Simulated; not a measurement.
Two states of AlCr3B4

```xyz
8
Lattice="3.0186 0.0000 0.0000 -0.0150 -8.2132 0.0000 0.0000 0.0000 14.9681" Properties=species:S:1:pos:R:3 pbc="T T T"
Cr    1.4729   -8.2032    2.3168
Cr   -0.0030   -2.4898    2.2527
Cr    0.0172   -5.7781    2.3149
Al    1.5128   -4.1402    0.7337
B     0.0083   -0.8600    0.7735
B     2.9947   -7.2596    0.7307
B     1.4309   -1.7988    0.7530
B     1.5156   -6.3862    0.7614
```

Single point with r2SCAN. Cutoff 500 eV, PAW datasets, 6×3×1 (shifted by 0, 0.5, 0 steps) k mesh, fermi-dirac filling (width 0.0268 eV).

State A: Cr1 up, Cr2 down, Cr3 up (collinear spin). State B: Cr1 up, Cr2 down, Cr3 down (collinear spin).

Problem. Which state is lower, and how do they differ?

Solution. State B is lower by 40.9 meV an atom at zero smearing.

```
state  free energy (meV/atom)  largest moment in a small sphere (μB)  net moment (μB/cell)           gap on mesh (eV)  pressure (GPa)  largest force (eV/Å)
    A                    40.6                                   3.05                  3.38                      metal            -2.1                  1.51
    B                     0.0                                   3.17                  3.01  0.05 (under the smearing)            -2.2                  1.49
```

Origin: a slab in vacuum, so it need not be a known compound. Caveats: the exchange-correlation potential is rough where the density is thin; the k mesh is coarse if the cell is a metal; stress is the mean over slab and vacuum; atoms or cell far from equilibrium.

Of two timed runs behind this (inputs of 8 atoms), the shorter needed 5.3 min of wall time and the longer 5.9 min, on one thread (processor not recorded). The program was a development build.
